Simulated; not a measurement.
An input:

```yaml
crystal:
  lattice:
    - [2.6891940459, 0.0, 0.0]
    - [-1.3445970229, 2.3289103594, 0.0]
    - [0.0, 0.0, 4.3914538769]
  atoms:
    - { symbol: Rh, position: [0.3333333333, 0.6666666667, 0.25] }
    - { symbol: Rh, position: [0.6666666667, 0.3333333333, 0.75] }
hamiltonian:
  xc: revpbe
  pseudopotentials:
    kind: paw
    paw:
      Rh: "pseudopotentials/Rh.paw"
basis:
  ecutwfc: 420
  fft_grid_basis: typed
kpoints:
  mp_grid: { grid: [13, 13, 7], shift: [0, 0, 0] }
magnetization:
  spin_polarized: false
scf:
  occupations: { method: fermi_dirac, width: 0.1 }
relax:
  max_steps: 60
  f_tol: 0.01
  cell: {}
output:
  write_density: true
  write_potential: true
  elf: true
  volumetric_format: npy
```

Output

```
Engine: dft, aarch64-unknown-linux-gnu
Pseudopotentials: kind: paw
Pseudopotential: Rh, paw, valence charge 17, recommended cutoff 420 eV (normal) 
Functional definition: revPBE
  parameter kappa = 1.245
  parameter beta = 0.06672455060314922
  exchange = pbe_x(kappa = kappa, mu = beta*pi^2/3)
  correlation = pbe_c(beta = beta)
Crystal: 2 atoms, lattice volume = 27.503 Å³
Basis set: ecut = 420 eV, 549 PW (Γ), exchange–correlation on 36×36×60 points (8 copies of the dense FFT grid, shifted against one another)
Bands: 21, of which v1, the nominal top of the filled ones, is band 17 counted from 1 (16 counted from 0)
Symmetry: 24 space group operations
Space group: P63/mmc (ITA 194), of the structure as read, at distance tolerance 3.0e-5 Å
k-points: 84 of 1183
Non-local potential: Rh, projectors of the file, l = 0: 3, l = 1: 2, l = 2: 2, l = 3: 1
PAW form: soft (Blöchl's): semilocal exchange-correlation on the pseudo side does not see the compensation charge
PAW frozen core: Rh, regenerated for the run's functional, and the local potential with it (the file was generated under x = pbe(κ = 0.804, μ = 0.2195149727645171), c = pbe(β = 0.06672455060314922))
PAW one-centre angular grid: Rh, 590 points (default); XC on 64 Gauss nodes
Initial density: superposition of atomic densities (neutral atoms: chi_scale 0, normalization atom), corrected by the library's trained network
Initial wavefunctions: pseudopotential atomic-orbital guess
Functional: x = revpbe(κ = 1.245, μ = 0.2195149727645171), c = pbe(β = 0.06672455060314922)
SCF iter   1: F=—  HF=-12816.371954 eV  |F-HF|=—  |Δ(HF+E_count)|=         —  Δρ=7.41e-3  dr2=4.08e-3  ethr=1.77e-3  ⟨swp⟩=4.8  Hψ=6809  notcnv=0
SCF iter   2: F=—  HF=-12816.374270 eV  |F-HF|=—  |Δ(HF+E_count)|=   2.32e-3  Δρ=4.04e-3  dr2=1.07e-3  ethr=1.20e-5  ⟨swp⟩=2.0  Hψ=3136  notcnv=0
SCF iter   3: F=—  HF=-12816.375065 eV  |F-HF|=—  |Δ(HF+E_count)|=   7.95e-4  Δρ=5.19e-4  dr2=5.24e-5  ethr=3.14e-6  ⟨swp⟩=2.2  Hψ=2387  notcnv=0
SCF iter   4: F=—  HF=-12816.375069 eV  |F-HF|=—  |Δ(HF+E_count)|=   3.56e-6  Δρ=1.04e-4  dr2=4.64e-7  ethr=1.54e-7  ⟨swp⟩=2.0  Hψ=2526  notcnv=0
SCF iter   5: F=—  HF=-12816.375068 eV  |F-HF|=—  |Δ(HF+E_count)|=   4.27e-7  Δρ=3.38e-5  dr2=1.33e-7  ethr=1.37e-9  ⟨swp⟩=2.0  Hψ=3143  notcnv=0
SCF iter   6: F=-12816.375068 eV  HF=-12816.375068 eV  |F-HF|=1.02e-8  |Δ(HF+E_count)|=   3.38e-8  Δρ=8.02e-6  dr2=1.49e-8  ethr=2.94e-10  ⟨swp⟩=7.0  Hψ=10412  notcnv=0
SCF 1 converged in 6 iterations: F = -12816.375068 eV  dr2 = 1.49e-8
relax step   1: F+E_penalty+E_count = -12816.37506810 eV  Δ(F+E_penalty+E_count) = +0.000e0 eV  max|allowed force component| = 4.857e-17 eV/Å  Δτ_max = 0.0000 Å  P = +10.611 GPa  Ω = 27.503 Å³  (6 SCF iters, dr2 threshold 1.00e-7 eV, accepted)
...
SCF 6 converged in 6 iterations: F = -12816.413309 eV  dr2 = 3.94e-13
relax step   6: F+E_penalty+E_count = -12816.41330938 eV  Δ(F+E_penalty+E_count) = -8.316e-4 eV  max|allowed force component| = 6.939e-18 eV/Å  Δτ_max = 0.0000 Å  P = -0.012 GPa  Ω = 28.634 Å³  stress off target by 1.70e-2 GPa  SCF on the basis re-selected at this cell (its energy is not comparable with the rows above)  (6 SCF iters)
basis re-selected at this cell: Δ(F+E_penalty+E_count) = -8.316e-4 eV, ΔP = -0.012 GPa vs the last step (what re-selecting the basis moved, of the pressure what is left beyond the Pulay correction that the steps carried, after the strain that the cell walked since its last selection, with what the two solves' SCF thresholds leave and, on support functions, any second-order correction that the steps lacked; it is no measure of the basis error at this ecutwfc). The dense FFT grid was sized anew with the basis: this SCF ran on 20×20×30 points, the steps before it on 18×18×30, so part of this shift can come from that change (see relax.cell in the input reference). This SCF's stress stands 1.70e-2 GPa from its target on what of the cell is left free (relax.cell.stress_tol is 5.00e-2 GPa) and its largest allowed force component is 6.94e-18 eV/Å (relax.f_tol is 1.00e-2 eV/Å): within both
SCF converged after 6 iterations
Free energy (F): -12816.413309 eV
Harris-Foulkes:  -12816.413309 eV  (|F-HF|=1.82e-12)
Internal energy: -12816.293169 eV  (E = F + TS)
E sigma→0 (E₀):  -12816.353239 eV
Entropy (-TS):   -0.120140 eV (-60.070 meV/atom)
Fermi energy:    21.412255 eV
--- Per-component energies (eV) ---
  E_band       = -201.103735
  E_kinetic    = 1144.845260
  E_local      = -3226.948245  (includes V_loc(G=0)·N_el)
  E_nonlocal   = 708.210806
  E_hartree    = 1135.052433
  E_xc         = -443.359230
  E_vxc        = -556.029891  (∫ρ·V_xc dr)
  E_paw        = -7184.276032  (= ΣΔE_a)
  E_vpaw       = -541.288353  (= ΣTr[D̂ρ^β])
  E_aug_tail   = 0.001798  (compensation charges beyond the density's cutoff)
  E_ewald      = -4949.670235
  E_core_change = -0.149725  (= ΣΔE_core)
  E_smearing   = -0.120140  (= −TS)
  E_closure    = 0.000000  (closes the sum)
  Σ components = -12816.413309   (vs F -12816.413309, Δ=0.00e0)
--- Forces (eV/Å), atoms counted from 1 ---
  atom   1  Rh    -0.00000000     0.00000000     0.00000000
  atom   2  Rh     0.00000000    -0.00000000     0.00000000
  max |Σ_I F_I| component: 4.63e-18 eV/Å
--- Stress (GPa, compression-positive) ---
       -0.009926       0.000000       0.000000
        0.000000      -0.009926       0.000000
        0.000000       0.000000      -0.017002
  P = ⅓ Tr σ = -0.0123 GPa (-0.123 kbar)
--- Band table (eV; the first three rows and the last of 84) ---
  k-point 0: bands = ["-57.4181", "-57.3177", "-25.6078", "-25.0298", "-25.0298", "-24.9488", "-24.9338", "-24.9338", "13.6718", "15.5430", "18.5214", "18.5628", "18.5628", "19.0595", "19.0595", "19.5890", "19.5890", "21.5355", "21.5355", "22.2278", "29.7174"]
  k-point 1: bands = ["-57.4132", "-57.3227", "-25.5761", "-25.0251", "-25.0251", "-24.9824", "-24.9386", "-24.9386", "13.8734", "15.5944", "18.4439", "18.4790", "18.4790", "18.9684", "18.9684", "19.8034", "19.8034", "21.4847", "21.5240", "21.5240", "30.7161"]
  k-point 2: bands = ["-57.3993", "-57.3367", "-25.4868", "-25.0761", "-25.0118", "-25.0118", "-24.9519", "-24.9519", "14.4340", "15.6981", "18.2718", "18.3804", "18.3804", "18.7552", "18.7552", "20.0201", "20.2662", "20.2662", "21.4345", "21.4345", "32.9399"]
  k-point 83: bands = ["-57.3029", "-57.3008", "-25.4592", "-25.4541", "-25.3147", "-25.2732", "-25.0711", "-25.0610", "16.7097", "16.7762", "17.3463", "17.5087", "18.3767", "18.5247", "19.5988", "19.8745", "21.5450", "21.6974", "27.7425", "28.3324", "30.6585"]
--- Relaxed structure (5 steps of the walk, 5 accepted, 1 SCFs on fresh bases) ---
  F+E_penalty+E_count = -12816.41330938 eV   max|allowed force component| = 6.939e-18 eV/Å   (the final SCF, on the basis selected at the relaxed cell)
  cell:  # Å, volume = 28.6336 Å³
    - [2.737847232729995, -2.938975406042768e-11, 0.0]
    - [-1.3689236163395453, 2.371045255239797, 0.0]
    - [0.0, 0.0, 4.410902480770421]
  atoms:
    - { symbol: Rh, position: [0.3333333333333333, 0.6666666666666666, 0.24999999999999994] }
    - { symbol: Rh, position: [0.6666666666666666, 0.33333333333333337, 0.7499999999999999] }
```

Timing: the revPBE relaxation behind this (2 atoms in its input) took 7.3 s on 2 threads (processor not recorded). The program was a development build.
